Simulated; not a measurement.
# TiO2: a single-point run

Aim: a sound single-point run of TiO2. The structure is shown as the input types it. The cell is built on a prototype (fluorite) and needn't be the phase found in nature.

Computed with an electronic-structure code (density functional or hybrid calculation with the settings of its input, plane waves (as first typed), unless a step's input says otherwise).

2 further runs of the same task are left out: 2 that didn't finish.

### 1 The starting structure

It takes space group Fm-3m (No. 225, cubic). The conventional cell has a = 4.794 Å, b = 4.794 Å, c = 4.794 Å, α = 90.00°, β = 90.00°, γ = 90.00°. Ti (site symmetry m-3m) is surrounded by 8 O at 2.08 Å. O (site symmetry -43m) is surrounded by 4 Ti at 2.08 Å.

As a file:

```
Ti O
1.0
     0.00000    2.39683    2.39683
     2.39683    0.00000    2.39683
     2.39683    2.39683    0.00000
Ti O
1 2
Direct
  0.00000 0.00000 0.00000
  0.25000 0.25000 0.25000
  0.75000 0.75000 0.75000
```

### 2 The run

input.yaml

```yaml
crystal:
  lattice:
    - [0.0, 2.3968272579, 2.3968272579]
    - [2.3968272579, 0.0, 2.3968272579]
    - [2.3968272579, 2.3968272579, 0.0]
  atoms:
    - { symbol: Ti, position: [0.0, 0.0, 0.0] }
    - { symbol: O, position: [0.25, 0.25, 0.25] }
    - { symbol: O, position: [0.75, 0.75, 0.75] }
kpoints:
  mp_grid: { grid: [6, 6, 6] }
hamiltonian:
  xc: pbesol
scf:
  occupations: { method: fixed }
  n_extra_bands: 4
  max_iter: 62
output:
  forces: true
  stress: true
  eigenvalues: true
basis:
  ecutwfc: 120
```

Run with:

```
> dft run input.yaml --threads 4 --pin off --max-ram 3686MiB --backend cpu --events-out ev --progress --plain --runs-dir out
```

What happens when this is run?

The program finished normally, with warnings (band overlap at count, cutoff below recommended, metallic iterate). It gives a pressure of 161 GPa, which is large; a structure far from rest gives such values too, whatever the setting.

Look at the input: basis.ecutwfc is 120. With so few plane waves the basis is incomplete by a wide margin. The potentials' recommended cutoff is 420 eV.

The test: delete basis.ecutwfc (the default then holds).

Cost: of two timed runs behind this (inputs of 3 atoms), the shorter took 0.56 s of wall time and the longer 0.68 s, on 4 threads (processor not recorded). Of these: PBEsol single point, 0.68 s. The program was a development build.
